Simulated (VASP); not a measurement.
# MnO: DFT+U run

MnO, Fm-3m (no. 225), 4 atoms in the cell. PBE, DFT+U; PAW potentials Mn_pv, O (PBE set).

U: 5 eV on Mn d; Moments started: antiparallel; LDAUTYPE: 2.

## Input

INCAR:
```
SYSTEM = MnO
ALGO = Normal ; AMIX = 0.2
AMIX_MAG = 0.8 ; BMIX = 1E-4
BMIX_MAG = 1E-4 ; EDIFF = 1E-6
ENCUT = 700 ; GGA = PE
ISIF = 2 ; ISMEAR = 0
ISPIN = 2 ; LASPH = .True.
LCHARG = .False. ; LDAU = .True.
LDAUJ = 0 0 ; LDAUL = 2 -1
LDAUPRINT = 1 ; LDAUTYPE = 2
LDAUU = 5 0 ; LMAXMIX = 4
LORBIT = 11 ; LREAL = .False.
LWAVE = .False. ; MAGMOM = 5 -5 0 0
NELM = 200 ; PREC = Accurate
SIGMA = 0.05
```

KPOINTS:
```
Automatic mesh
0
Gamma
  12 13 7
  0 0 0
```

POSCAR:
```
MnO
1.0
    0.0000000000      2.2239077028      2.2239077028
    2.2239077028      0.0000000000      2.2239077028
    4.4478154056      2.2239077028     -2.2239077028
Mn O
2 2
Direct
    0.0000000000      0.0000000000      0.0000000000
    0.5000000000      0.0000000000      0.5000000000
    0.7500000000      0.5000000000      0.2500000000
    0.2500000000      0.5000000000      0.7500000000
```

Commands:
```
cat potpaw_PBE.64/Mn_pv/POTCAR potpaw_PBE.64/O/POTCAR > POTCAR
mpirun -np 4 vasp_std > vasp.out
```

## Result

- Gap (eV): 1.98
- Largest site moment (muB): 4.61

The moments started antiparallel.

Limits: The series keep one set of starting moments; the moments are antiparallel here, which needn't be the real order.

VASP 6.6.1 took 556 s on 4 cores (Intel Xeon Platinum 8259CL @ 2.50GHz (Skylake/Cascade Lake)), a shared host.
